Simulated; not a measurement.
input.yaml

```yaml
crystal:
  lattice:
    - [-2.3872555793, 2.3872555793, 1.3034415463]
    - [2.3872555793, -2.3872555793, 1.3034415463]
    - [2.3872555793, 2.3872555793, -1.3034415463]
  atoms:
    - { symbol: Ir, position: [0.0, 0.0, 0.0] }
    - { symbol: Ir, position: [0.75, 0.25, 0.5] }
hamiltonian:
  xc: pbe
  pseudopotentials:
    kind: paw
    paw:
      Ir: "pseudopotentials/Ir.paw"
basis:
  ecutwfc: 420
  fft_grid_basis: typed
kpoints:
  mp_grid: { grid: [14, 14, 9], shift: [0, 0, 0] }
magnetization:
  spin_polarized: false
scf:
  occupations: { method: fermi_dirac, width: 0.1 }
relax:
  max_steps: 60
  f_tol: 0.01
  cell: {}
```

and its output:

```
Warning: crystal.symmetry: narrowed to the stabiliser of the k-point mesh — unitary ops 16 → 4; excluded 12 operations that carry a point of the 14×14×9 mesh (shift [0, 0, 0]) off the mesh (the run samples exactly the mesh kpoints.mp_grid names, as under crystal.symmetry.detect: false, and its converged state has the mesh's symmetry, not the crystal's; ε∞, the Born charges and the force constants of a linear response (`dielectric:` by the response, `phonons.method: dfpt`) are averaged over those of the crystal's operations that the state keeps within a tolerance, where `mesh_tensors`, `unaveraged_element` or `gamma_mean_max_change_ev_ang2` stands beside them; a row that `dielectric.field_direction` solves alone is averaged likewise, with nothing beside; a Γ-centred mesh of equal divisions is mapped onto itself by every operation and keeps the whole group, as does a half-shifted one under kpoints.further_shifts: images)
Engine: dft, x86_64-unknown-linux-gnu
Pseudopotentials: kind: paw
Pseudopotential: Ir, paw, valence charge 17, recommended cutoff 420 eV (normal) 
Functional definition: PBE
  parameter kappa = 0.804
  parameter beta = 0.06672455060314922
  exchange = pbe_x(kappa = kappa, mu = beta*pi^2/3)
  correlation = pbe_c(beta = beta)
Crystal: 2 atoms, lattice volume = 29.713 Å³
Basis set: ecut = 420 eV, 565 PW (Γ), exchange–correlation on 50×50×50 points (8 copies of the dense FFT grid, shifted against one another)
Bands: 21, of which v1, the nominal top of the filled ones, is band 17 counted from 1 (16 counted from 0)
Symmetry: 4 space group operations
k-points: 477 of 1764
Non-local potential: Ir, projectors of the file, l = 0: 3, l = 1: 2, l = 2: 2, l = 3: 1
PAW form: soft (Blöchl's): semilocal exchange-correlation on the pseudo side does not see the compensation charge
PAW one-centre angular grid: Ir, 590 points (default); XC on 64 Gauss nodes
Initial density: superposition of atomic densities (neutral atoms: chi_scale 0, normalization atom), corrected by the library's trained network
Initial wavefunctions: pseudopotential atomic-orbital guess
Functional: x = pbe(κ = 0.804, μ = 0.2195149727645171), c = pbe(β = 0.06672455060314922)
SCF iter   1: F=—  HF=-23869.046183 eV  |F-HF|=—  |Δ(HF+E_count)|=         —  Δρ=7.00e-3  dr2=4.31e-3  ethr=1.77e-3  ⟨swp⟩=4.4  Hψ=38064  notcnv=0
SCF iter   2: F=—  HF=-23869.047651 eV  |F-HF|=—  |Δ(HF+E_count)|=   1.47e-3  Δρ=4.17e-3  dr2=1.65e-3  ethr=1.27e-5  ⟨swp⟩=2.0  Hψ=17335  notcnv=0
SCF iter   3: F=—  HF=-23869.047930 eV  |F-HF|=—  |Δ(HF+E_count)|=   2.79e-4  Δρ=3.95e-4  dr2=2.46e-5  ethr=4.85e-6  ⟨swp⟩=2.0  Hψ=14360  notcnv=0
SCF iter   4: F=—  HF=-23869.047927 eV  |F-HF|=—  |Δ(HF+E_count)|=   2.39e-6  Δρ=9.82e-5  dr2=2.24e-6  ethr=7.25e-8  ⟨swp⟩=2.8  Hψ=18377  notcnv=0
SCF iter   5: F=—  HF=-23869.047928 eV  |F-HF|=—  |Δ(HF+E_count)|=   1.02e-7  Δρ=2.73e-5  dr2=1.23e-7  ethr=6.58e-9  ⟨swp⟩=1.1  Hψ=10487  notcnv=0
SCF iter   6: F=-23869.047928 eV  HF=-23869.047928 eV  |F-HF|=6.18e-10  |Δ(HF+E_count)|=   3.01e-8  Δρ=4.64e-6  dr2=3.16e-9  ethr=2.94e-10  ⟨swp⟩=4.0  Hψ=32002  notcnv=0
SCF 1 converged in 6 iterations: F = -23869.047928 eV  dr2 = 3.16e-9
relax step   1: F+E_penalty+E_count = -23869.04792758 eV  Δ(F+E_penalty+E_count) = +0.000e0 eV  max|allowed force component| = 3.314e-3 eV/Å  Δτ_max = 0.0000 Å  P = +29.296 GPa  Ω = 29.713 Å³  (6 SCF iters, dr2 threshold 1.00e-7 eV, accepted)
Crystal: 2 atoms, lattice volume = 32.899 Å³
...
iter 6 did not close the SCF: its close was put off for the readings that it lacked (scf_convergence_deferred on its scf_iter line)
SCF iter   6: F=-23869.776513 eV  HF=-23869.776513 eV  |F-HF|=3.64e-12  |Δ(HF+E_count)|=  3.64e-12  Δρ=1.55e-8  dr2=7.31e-14  ethr=1.00e-12  ⟨swp⟩=1.0  Hψ=10017  notcnv=0
iter 7 did not close the SCF: its close was put off for the readings that it lacked (scf_convergence_deferred on its scf_iter line)
SCF iter   7: F=-23869.776513 eV  HF=-23869.776513 eV  |F-HF|=3.64e-12  |Δ(HF+E_count)|=  3.64e-12  Δρ=3.22e-9  dr2=2.76e-15  ethr=1.00e-12  ⟨swp⟩=1.0  Hψ=10017  notcnv=0
iter 8 did not close the SCF: its close was put off for the readings that it lacked (scf_convergence_deferred on its scf_iter line)
SCF iter   8: F=-23869.776513 eV  HF=-23869.776513 eV  |F-HF|=7.28e-12  |Δ(HF+E_count)|=    0.00e0  Δρ=8.88e-10  dr2=2.30e-16  ethr=1.00e-12  ⟨swp⟩=1.0  Hψ=10017  notcnv=0
SCF iter   9: F=-23869.776513 eV  HF=-23869.776513 eV  |F-HF|=3.64e-12  |Δ(HF+E_count)|=    0.00e0  Δρ=1.26e-10  dr2=2.07e-18  ethr=1.00e-12  ⟨swp⟩=1.3  Hψ=22109  notcnv=0
SCF 23 converged in 9 iterations: F = -23869.776513 eV  dr2 = 2.07e-18
relax step  23: F+E_penalty+E_count = -23869.77651338 eV  Δ(F+E_penalty+E_count) = -4.152e-5 eV  max|allowed force component| = 2.203e-3 eV/Å  Δτ_max = 0.0000 Å  P = -0.012 GPa  Ω = 31.610 Å³  stress off target by 2.90e-2 GPa  SCF on the basis re-selected at this cell (its energy is not comparable with the rows above)  (9 SCF iters)
basis re-selected at this cell: Δ(F+E_penalty+E_count) = -4.152e-5 eV, ΔP = -0.009 GPa vs the last step (what re-selecting the basis moved, of the pressure what is left beyond the Pulay correction that the steps carried, after the strain that the cell walked since its last selection, with what the two solves' SCF thresholds leave and, on support functions, any second-order correction that the steps lacked; it is no measure of the basis error at this ecutwfc). The dense FFT grid was sized anew with the basis: this SCF ran on 24×24×32 points, the steps before it on 25×25×30, so part of this shift can come from that change (see relax.cell in the input reference). This SCF's stress stands 2.90e-2 GPa from its target on what of the cell is left free (relax.cell.stress_tol is 5.00e-2 GPa) and its largest allowed force component is 2.20e-3 eV/Å (relax.f_tol is 1.00e-2 eV/Å): within both
SCF converged after 9 iterations
Free energy (F): -23869.776513 eV
Harris-Foulkes:  -23869.776513 eV  (|F-HF|=3.64e-12)
Internal energy: -23869.708880 eV  (E = F + TS)
E sigma→0 (E₀):  -23869.742697 eV
Entropy (-TS):   -0.067634 eV (-33.817 meV/atom)
Fermi energy:    22.156952 eV
--- Per-component energies (eV) ---
  E_band       = -266.558886
  E_kinetic    = 1243.754555
  E_local      = -2498.005622  (includes V_loc(G=0)·N_el)
  E_nonlocal   = 146.768175
  E_hartree    = 951.680112
  E_xc         = -534.450143
  E_vxc        = -598.173873  (∫ρ·V_xc dr)
  E_paw        = -18447.110259  (= ΣΔE_a)
  E_vpaw       = -464.262470  (= ΣTr[D̂ρ^β])
  E_aug_tail   = 0.000125  (compensation charges beyond the density's cutoff)
  E_ewald      = -4732.345823
  E_smearing   = -0.067634  (= −TS)
  E_closure    = 0.000000  (closes the sum)
  Σ components = -23869.776513   (vs F -23869.776513, Δ=0.00e0)
--- Forces (eV/Å), atoms counted from 1 ---
  atom   1  Ir     0.00220321    -0.00220321     0.00000000
  atom   2  Ir    -0.00220321     0.00220321     0.00000000
  max |Σ_I F_I| component: 0.00e0 eV/Å
--- Stress (GPa, compression-positive) ---
       -0.007487      -0.010357       0.007240
       -0.010357      -0.007487       0.007240
        0.007240       0.007240      -0.019591
  P = ⅓ Tr σ = -0.0115 GPa (-0.115 kbar)
--- Relaxed structure (21 steps of the walk, 20 accepted, 2 SCFs on fresh bases) ---
  F+E_penalty+E_count = -23869.77651338 eV   max|allowed force component| = 2.203e-3 eV/Å   (the final SCF, on the basis selected at the relaxed cell)
  cell:  # Å, volume = 31.6102 Å³
    - [-2.492031432568824, 2.138935226703178, 1.3169647336444337]
    - [2.138935226703178, -2.492031432568824, 1.3169647336444337]
    - [2.8547439289816214, 2.8547439289816214, -1.9636610813826207]
  atoms:
    - { symbol: Ir, position: [-0.022522151036067133, 0.022522151036067133, 0.0] }
    - { symbol: Ir, position: [0.7725221510360676, 0.2274778489639329, 0.5000000000000003] }
```

Command:

```sh
dft run input.yaml --threads 1 --pin off --max-ram 3584MiB --backend cpu --events-out ev --progress --plain --runs-dir out
```

On 1 thread of Intel(R) Xeon(R) Platinum 8259CL CPU @ 2.50GHz (Skylake/Cascade Lake) (shared host) this took about 530 s of wall time and 460 s of CPU time.
